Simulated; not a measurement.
Method: DFT PBE, scalar-relativistic, plane waves, PAW. All cells share a 420 eV cutoff and Γ-centred k meshes spaced about 0.3 Å⁻¹ or finer (0.25 for metals, 2π included). No spin polarisation.

Temperature and zero-point effects are left out.

Two forms of CdTe6 were relaxed alike.

A.

```yaml
crystal:
  lattice:
    - [10.01808, 0.00000, 0.00000]
    - [-5.00904, 8.67591, 0.00000]
    - [0.00000, 0.00000, 3.03967]
  atoms:
    - { symbol: Cd, position: [0.00000, 0.00000, 0.50000] }
    - { symbol: Te, position: [0.64200, 0.00000, 0.00000] }
    - { symbol: Te, position: [0.00000, 0.64200, 0.00000] }
    - { symbol: Te, position: [0.35800, 0.35800, 0.00000] }
    - { symbol: Te, position: [0.35800, 0.00000, 0.00000] }
    - { symbol: Te, position: [0.00000, 0.35800, 0.00000] }
    - { symbol: Te, position: [0.64200, 0.64200, 0.00000] }
```

B.

```yaml
crystal:
  lattice:
    - [2.25000, 1.29904, 12.62150]
    - [-2.25000, 1.29904, 12.62150]
    - [0.00000, -2.59807, 12.62150]
  atoms:
    - { symbol: Cd, position: [0.00000, 0.00000, 0.00000] }
    - { symbol: Te, position: [0.29012, 0.29012, 0.29012] }
    - { symbol: Te, position: [0.57216, 0.57216, 0.57216] }
    - { symbol: Te, position: [0.14096, 0.14096, 0.14096] }
    - { symbol: Te, position: [0.85904, 0.85904, 0.85904] }
    - { symbol: Te, position: [0.42784, 0.42784, 0.42784] }
    - { symbol: Te, position: [0.70988, 0.70988, 0.70988] }
```

Question: Which is lower in energy, and by how much?

Answer: B is lower, by 191 meV/atom. A has space group P6/mmm (No. 191), 37.7 Å³/atom and no gap on its mesh; B has space group R-3m (No. 166), 31.6 Å³/atom and no gap. Counting Te atoms around Cd (those within 1.25 times the shortest such distance or 1.15 times the sum of covalent radii; the shortest distance is added where it is long for a bond), A has Cd 12 from 3.9 Å and B has Cd 6. A holds Te–Te pairs (shortest 2.85 Å); in B the shortest Te–Te distance is 3.14 Å, near bonding range too. The denser one is the lower, and pressure would at first widen the difference. In A, around Cd lie 2 Cd at 3.04 Å and 12 Te at 3.90 Å; Te is surrounded by 1 Te at 2.85 Å, 2 Te at 3.04 Å, 2 Te at 3.59 Å and 2 Cd at 3.90 Å. In B, Cd is surrounded by 6 Te at 3.07 Å; Te on its first site has 3 Cd at 3.07 Å and 3 Te at 3.24 Å; Te on its second site has 6 Te at 3.14–3.24 Å; 1 more site not described. Both come from trial cells of a structure search.

These runs have no spin–orbit coupling, which can matter for Te. Cells relaxed within their symmetry can be saddle points.

B's advantage of 191 meV/atom most likely comes from Cd–Te bonding, which A almost entirely forgoes. In A the nearest Te lies 3.90 Å from Cd, too far for a real bond, while the Cd atoms form chains at 3.04 Å, close to the contacts in the elemental metal. Cd thus has little opportunity to pass its 5s electrons to the more electronegative Te. B brings six Te to 3.07 Å, still long beside the tetrahedral bonds of zinc-blende CdTe, but close enough for polar s–p interaction.

The Te sublattices differ too. A keeps one Te–Te contact of normal single-bond length, whereas B spreads its bonding over longer, nearly equal contacts, as in the high-pressure forms of tellurium. Such a p-bonded network, lacking a strong Peierls-type split into short and long bonds, probably accounts for the missing gap in B.

The ordering doesn't make B a stable compound: CdTe is the only established compound of this system, and a mixture of CdTe and Te is the relevant competitor.

Run times: of two of the runs behind this (PBE cell relaxation; inputs of 7 atoms), the shorter needed 6.2 min of wall time and the longer 16 min, on one thread of Intel Xeon Platinum 8375C (Ice Lake). Launch command: `dft run input.yaml --threads 1 --pin off --max-ram 2560MiB --backend cpu --events-out ev --progress --plain --runs-dir out`. The hosts were shared, so the times are rough. The program was a development build.
